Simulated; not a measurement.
Al₄NF: competing structures

Computed with an electronic-structure code, DFT PBE, scalar-relativistic, plane waves, PAW. All cells share a 420 eV cutoff and Γ-centred k meshes spaced at most about 0.3 Å⁻¹ (about 0.25 or finer for metals, 2π included). Spin is collinear in cells that carry moments; the others ran without spin or lost their moments.

Formation energies are uncorrected and refer to the elements' standard structures at the same level (F₂, N₂ as molecules).

All energies are static (0 K, no zero-point motion). Larger cells and other orderings weren't all tried, so the list isn't exhaustive. No dispersion correction is applied, so the spacing and binding between layers, chains or molecules are poorly described (P4/mmm at 21.3 Å³/atom), and this can change margins and order among such cells. Another magnetic order may lie lower.

Invented guesses were relaxed alike, and ends that match in structure, energy and magnetic state were merged. ΔE counts from the first row. Coordination counts F or N atoms around Al (for each partner element, those within 1.25 times its shortest distance or 1.15 times the sum of covalent radii, where it is the nearest in units of that sum or under 1.3; a plus sign parts groups by distance over the sum of covalent radii; the shortest distance is added where it exceeds 1.18 times the sum of covalent radii; a slash parts the counts of unlike sites). The ends were matched against large subsets of the Crystallography Open Database and the Materials Project, so a missing match doesn't prove that a structure is unreported.

| # | reached from | type and space group | atoms | Å³/atom | coordination | ΔE (meV/atom) | gap on mesh (eV) | moments | in databases |
| --- | --- | --- | --- | --- | --- | --- | --- | --- | --- |
| 1 | H4NCl type (P-43m) | P-43m (No. 215) | 6 | 15.1 | Al 1+1 | 0 | 0.00 | none | no match |
| 2 | LaAlNi4 type (Cmmm) | Cmmm (No. 65) | 6 | 15.1 | Al 1/2 | 102 | 0.00 | none | no match |
| 3 | CeCo4Cu type (P-6m2) | P-6m2 (No. 187) | 6 | 17.0 | Al 2/3 from 3.7 Å | 352 | 0.00 | none | no match |
| 4 | RbAlF4 type (P4/mmm) | P4/mmm (No. 123) | 6 | 17.9 | Al 1 from 2.6 Å/2 | 445 | 0.00 | none | no match |
| 5 | NbVB4 type (P6/mmm) | P6/mmm (No. 191) | 6 | 15.7 | Al 3 from 2.9 Å | 965 | 0.00 | none | no match |
| 6 | YbCu4Ni type (F-43m) | F-43m (No. 216) | 6 | 16.6 | Al 3 from 3.0 Å | 1110 | 0.00 | none | no match |
| 7 | AlTlF4 type (P4/mmm) | P4/mmm (No. 123) | 6 | 21.3 | Al 1 from 2.8 Å/2 | 1403 | 0.00 | parallel, 1.6 μB | no match |

The lowest: Space group P-43m (No. 215), cubic, a = 4.496 Å. Around Al lie 1 N at 1.85 Å, 1 F at 2.04 Å and 12 Al at 3.02–3.34 Å; N is surrounded by 4 Al at 1.85 Å; F is surrounded by 4 Al at 2.04 Å. Its energy over the elements is −0.39 eV/atom. It lies below the elements, which doesn't yet make it stable against other compounds or structures. An observed structure of this formula, if there is one, may be missing.

```
Al N F
1.0
     4.49589    0.00000    0.00000
     0.00000    4.49589    0.00000
     0.00000    0.00000    4.49589
Al N F
4 1 1
Cartesian
  1.0678 1.0678 3.4281
  1.0678 3.4281 1.0678
  3.4281 1.0678 1.0678
  3.4281 3.4281 3.4281
  0.0000 0.0000 0.0000
  2.2479 2.2479 2.2479
```

The second: Space group Cmmm (No. 65), orthorhombic, a = 5.260 Å, b = 6.745 Å, c = 5.117 Å. Around Al on a site of symmetry m2m lie 1 F at 1.79 Å, 2 Al at 2.64 Å and 4 Al at 2.88 Å; Al on a site of symmetry 2/m is surrounded by 2 N at 2.14 Å, 2 Al at 2.63 Å and 4 Al at 2.88 Å; N has 4 Al at 2.14 Å; F has 2 Al at 1.79 Å. Counting F or N atoms around Al, the first has Al 1+1 and the second has Al 1/2. Cells relaxed within their symmetry can be saddle points.

```
Al N F
1.0
     2.63020   -3.37250    0.00000
     2.63020    3.37250    0.00000
     0.00000    0.00000    5.11694
Al N F
4 1 1
Direct
  0.23514 0.76486 0.00000
  0.76486 0.23514 0.00000
  0.00000 0.50000 0.50000
  0.50000 0.00000 0.50000
  0.00000 0.00000 0.50000
  0.50000 0.50000 0.00000
```

Some types were kept out of the candidates beforehand, so the set may lack a known form.
